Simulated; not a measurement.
input.yaml

```yaml
crystal:
  lattice:
    - [-1.7187099325, 1.7187099325, 1.7187099325]
    - [1.7187099325, -1.7187099325, 1.7187099325]
    - [1.7187099325, 1.7187099325, -1.7187099325]
  atoms:
    - { symbol: As, position: [0.0, 0.0, 0.0] }
hamiltonian:
  xc: pbesol
  pseudopotentials:
    kind: paw
    paw:
      As: "pseudopotentials/As.paw"
basis:
  ecutwfc: 420
  fft_grid_basis: typed
kpoints:
  mp_grid: { grid: [15, 15, 15], shift: [0, 0, 0] }
magnetization:
  spin_polarized: false
scf:
  occupations: { method: fermi_dirac, width: 0.1 }
  lower_state_search: "off"
output:
  stress: true
```

Output

```
Warning: the record states the generating functional pbe (its physics header spells it `PBE`), which answers neither for hamiltonian.xc's functional nor for the pbesol family's — results may be inconsistent (PPs are generated against a specific XC)
Engine: dft, x86_64-unknown-linux-gnu
Pseudopotentials: kind: paw
Pseudopotential: As, paw, valence charge 15, recommended cutoff 420 eV (normal) 
Functional definition: PBEsol
  exchange = pbesol_x
  correlation = pbesol_c
Crystal: 1 atoms, lattice volume = 20.308 Å³
Basis set: ecut = 420 eV, 381 PW (Γ)
Bands: 12, of which v1, the nominal top of the filled ones, is band 8 counted from 1 (7 counted from 0)
Symmetry: 48 space group operations
Space group: Im-3m (ITA 229), of the structure as read, at distance tolerance 2.7e-5 Å
k-points: 120 of 3375
Non-local potential: As, projectors of the file, l = 0: 2, l = 1: 2, l = 2: 3, l = 3: 1
PAW form: soft (Blöchl's): semilocal exchange-correlation on the pseudo side does not see the compensation charge
PAW frozen core: As, regenerated for the run's functional, and the local potential with it (the file was generated under x = pbe(κ = 0.804, μ = 0.2195149727645171), c = pbe(β = 0.06672455060314922))
PAW one-centre angular grid: As, 590 points (default); XC on 64 Gauss nodes
Initial density: superposition of atomic densities (neutral atoms: chi_scale 0, normalization atom), corrected by the library's trained network
Initial wavefunctions: pseudopotential atomic-orbital guess
Functional: x = pbesol(κ = 0.804, μ = 0.12345679012345678), c = pbesol(β = 0.046)
SCF iter   1: F=—  HF=-4812.592587 eV  |F-HF|=—  |Δ(HF+E_count)|=         —  Δρ=1.27e-3  dr2=1.20e-4  ethr=1.77e-3  ⟨swp⟩=5.0  Hψ=8629  notcnv=0
SCF iter   2: F=—  HF=-4812.592387 eV  |F-HF|=—  |Δ(HF+E_count)|=   2.00e-4  Δρ=7.70e-4  dr2=6.01e-5  ethr=7.99e-7  ⟨swp⟩=2.0  Hψ=3298  notcnv=0
SCF iter   3: F=—  HF=-4812.592424 eV  |F-HF|=—  |Δ(HF+E_count)|=   3.76e-5  Δρ=3.67e-4  dr2=1.58e-5  ethr=4.01e-7  ⟨swp⟩=2.0  Hψ=2326  notcnv=0
SCF iter   4: F=—  HF=-4812.592435 eV  |F-HF|=—  |Δ(HF+E_count)|=   1.01e-5  Δρ=6.48e-5  dr2=1.02e-6  ethr=1.05e-7  ⟨swp⟩=2.1  Hψ=2344  notcnv=0
SCF iter   5: F=—  HF=-4812.592433 eV  |F-HF|=—  |Δ(HF+E_count)|=   1.02e-6  Δρ=3.60e-5  dr2=1.83e-7  ethr=6.77e-9  ⟨swp⟩=2.0  Hψ=2323  notcnv=0
SCF iter   6: F=-4812.592433 eV  HF=-4812.592433 eV  |F-HF|=1.18e-9  |Δ(HF+E_count)|=   1.53e-9  Δρ=2.67e-6  dr2=1.26e-9  ethr=6.67e-10  ⟨swp⟩=4.0  Hψ=4405  notcnv=0
SCF 1 converged in 6 iterations: F = -4812.592433 eV  dr2 = 1.26e-9
SCF converged after 6 iterations
Free energy (F): -4812.592433 eV
Harris-Foulkes:  -4812.592433 eV  (|F-HF|=1.18e-9)
Internal energy: -4812.570698 eV  (E = F + TS)
E sigma→0 (E₀):  -4812.581566 eV
Entropy (-TS):   -0.021736 eV (-21.736 meV/atom)
Fermi energy:    11.210160 eV
--- Per-component energies (eV) ---
  E_band       = -222.540622
  E_kinetic    = 100.894487
  E_local      = -1512.079316  (includes V_loc(G=0)·N_el)
  E_nonlocal   = -668.788391
  E_hartree    = 851.553942
  E_xc         = -78.132533
  E_vxc        = -78.430452  (∫ρ·V_xc dr)
  E_paw        = -1791.916091  (= ΣΔE_a)
  E_vpaw       = 232.753146  (= ΣTr[D̂ρ^β])
  E_aug_tail   = 0.000006  (compensation charges beyond the density's cutoff)
  E_ewald      = -1715.069230
  E_core_change = 0.966429  (= ΣΔE_core)
  E_smearing   = -0.021736  (= −TS)
  E_closure    = -0.000000  (closes the sum)
  Σ components = -4812.592433   (vs F -4812.592433, Δ=0.00e0)
--- Stress (GPa, compression-positive) ---
       -8.112455       0.000000       0.000000
        0.000000      -8.112455      -0.000000
       -0.000000      -0.000000      -8.112455
  P = ⅓ Tr σ = -8.1125 GPa (-81.125 kbar)
```

Run time: the PBEsol equation of state behind this took 0.65 s of wall time on 2 threads of Intel Xeon 6975P-C (Granite Rapids). The host was shared with other jobs. The program was a development build.
